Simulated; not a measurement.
This is a relaxation of cell and atoms with a plane-wave code on InGaP₂ placed in the structure of AlCuO2 (space group No. 166); the level of theory is PBEsol. It starts from a guessed cell.

```yaml
crystal:
  lattice:
    - [1.90017758, 1.09706804, 7.55224923]
    - [-1.90017758, 1.09706804, 7.55224923]
    - [0.0, -2.19413608, 7.55224923]
  atoms:
    - { symbol: In, position: [0.5, 0.5, 0.5] }
    - { symbol: Ga, position: [0.0, 0.0, 0.0] }
    - { symbol: P, position: [0.89010528, 0.89010528, 0.89010528] }
    - { symbol: P, position: [0.10989472, 0.10989472, 0.10989472] }
kpoints:
  mp_grid: { grid: [6, 6, 6] }
hamiltonian:
  xc: pbesol
scf:
  occupations: { method: fermi_dirac, width: 0.03 }
relax:
  f_tol: 0.01
  cell: {}
  max_steps: 120
output:
  write_density: true
  write_potential: true
  elf: true
  volumetric_format: npy
```

The trajectory has 10 recorded frames, each with fractional positions and then forces in eV/Å along x, y and z. Some frames, the last among them, repeat a geometry solved again on a basis re-selected at its cell; pressure is positive in compression.

Step 1: energy 0.0 meV/atom from step 1, largest force component 1.931 eV/Å, pressure +2.14 GPa; a = 7.865 Å, b = 7.865 Å, c = 7.865 Å, α = 27.96°, β = 27.96°, γ = 27.96°
```
In 0.5000 0.5000 0.5000     0.000   0.000   0.000
Ga 0.0000 0.0000 0.0000     0.000   0.000   0.000
P  0.8901 0.8901 0.8901     0.000   0.000   1.931
P  0.1099 0.1099 0.1099     0.000   0.000  -1.931
```

Step 2: energy -105.5 meV/atom from step 1, largest force component 0.455 eV/Å, pressure -2.30 GPa; a = 7.896 Å, b = 7.896 Å, c = 7.896 Å, α = 28.20°, β = 28.20°, γ = 28.20°
```
In 0.5000 0.5000 0.5000     0.000   0.000   0.000
Ga 0.0000 0.0000 0.0000     0.000   0.000   0.000
P  0.8973 0.8973 0.8973     0.000   0.000   0.455
P  0.1027 0.1027 0.1027     0.000   0.000  -0.455
```

Step 3: energy -153.6 meV/atom from step 1, largest force component 0.860 eV/Å, pressure +1.07 GPa; a = 7.546 Å, b = 7.546 Å, c = 7.546 Å, α = 29.91°, β = 29.91°, γ = 29.91°
```
In 0.5000 0.5000 0.5000     0.000   0.000   0.000
Ga 0.0000 0.0000 0.0000     0.000   0.000   0.000
P  0.9002 0.9002 0.9002     0.000   0.000  -0.860
P  0.0998 0.0998 0.0998     0.000   0.000   0.860
```

Task: Estimate where the relaxation ends.

Result:
Step 4: energy -187.8 meV/atom from step 1, largest force component 0.341 eV/Å, pressure +0.51 GPa; a = 7.395 Å, b = 7.395 Å, c = 7.395 Å, α = 31.52°, β = 31.52°, γ = 31.52°
```
In 0.5000 0.5000 0.5000     0.000   0.000   0.000
Ga 0.0000 0.0000 0.0000     0.000   0.000   0.000
P  0.8968 0.8968 0.8968     0.000   0.000  -0.341
P  0.1032 0.1032 0.1032     0.000   0.000   0.341
```

Step 5: energy -197.8 meV/atom from step 1, largest force component 0.030 eV/Å, pressure +0.23 GPa; a = 7.287 Å, b = 7.287 Å, c = 7.287 Å, α = 32.72°, β = 32.72°, γ = 32.72°
```
In 0.5000 0.5000 0.5000     0.000   0.000   0.000
Ga 0.0000 0.0000 0.0000     0.000   0.000   0.000
P  0.8944 0.8944 0.8944     0.000   0.000  -0.030
P  0.1056 0.1056 0.1056     0.000   0.000   0.030
```

Step 6: energy -198.1 meV/atom from step 1, largest force component 0.024 eV/Å, pressure -0.07 GPa; a = 7.247 Å, b = 7.247 Å, c = 7.247 Å, α = 33.25°, β = 33.25°, γ = 33.25°
```
In 0.5000 0.5000 0.5000     0.000   0.000   0.000
Ga 0.0000 0.0000 0.0000     0.000   0.000   0.000
P  0.8937 0.8937 0.8937     0.000   0.000  -0.024
P  0.1063 0.1063 0.1063     0.000   0.000   0.024
```

Step 7: energy -198.3 meV/atom from step 1, largest force component 0.001 eV/Å, pressure -0.04 GPa; a = 7.264 Å, b = 7.264 Å, c = 7.264 Å, α = 33.05°, β = 33.05°, γ = 33.05°
```
In 0.5000 0.5000 0.5000     0.000   0.000   0.000
Ga 0.0000 0.0000 0.0000     0.000   0.000   0.000
P  0.8939 0.8939 0.8939     0.000   0.000  -0.001
P  0.1061 0.1061 0.1061     0.000   0.000   0.001
```

Step 8: energy -199.7 meV/atom from step 1, largest force component 0.001 eV/Å, pressure +0.04 GPa; a = 7.264 Å, b = 7.264 Å, c = 7.264 Å, α = 33.05°, β = 33.05°, γ = 33.05°
```
In 0.5000 0.5000 0.5000     0.000   0.000   0.000
Ga 0.0000 0.0000 0.0000     0.000   0.000   0.000
P  0.8939 0.8939 0.8939     0.000   0.000  -0.001
P  0.1061 0.1061 0.1061     0.000   0.000   0.001
```

Step 9: energy -199.7 meV/atom from step 1, largest force component 0.001 eV/Å, pressure +0.01 GPa; a = 7.260 Å, b = 7.260 Å, c = 7.260 Å, α = 33.11°, β = 33.11°, γ = 33.11°
```
In 0.5000 0.5000 0.5000     0.000   0.000   0.000
Ga 0.0000 0.0000 0.0000     0.000   0.000   0.000
P  0.8938 0.8938 0.8938     0.000   0.000  -0.001
P  0.1062 0.1062 0.1062     0.000   0.000   0.001
```

Step 10: energy -199.7 meV/atom from step 1, largest force component 0.001 eV/Å, pressure +0.01 GPa; a = 7.260 Å, b = 7.260 Å, c = 7.260 Å, α = 33.11°, β = 33.11°, γ = 33.11°
```
In 0.5000 0.5000 0.5000     0.000   0.000   0.000
Ga 0.0000 0.0000 0.0000     0.000   0.000   0.000
P  0.8938 0.8938 0.8938     0.000   0.000  -0.001
P  0.1062 0.1062 0.1062     0.000   0.000   0.001
```

The walk took 8 steps, besides SCFs solved again on a fresh basis, and changed the volume by +7.6 %. The last SCF, on a fresh basis, lies 200 meV an atom below the first. At the end: the symmetry is R-3m (No. 166, trigonal); conventional cell a = 4.138 Å, c = 20.567 Å, 25.41 Å³ an atom. In has 6 P at 2.69 Å; Ga has 2 P at 2.18 Å; P has 1 Ga at 2.18 Å and 3 In at 2.69 Å.

Run as `dft run input.yaml --threads 2 --pin off --max-ram 2211MiB --backend cpu --events-out ev --progress --plain --runs-dir out`. Wall time 27 s on 2 threads of Arm Neoverse V1, with other jobs on the host, load about 0.4 per core; peak host memory 0.43 GiB.

All values are calculated for a non-magnetic cell, which may be hypothetical.
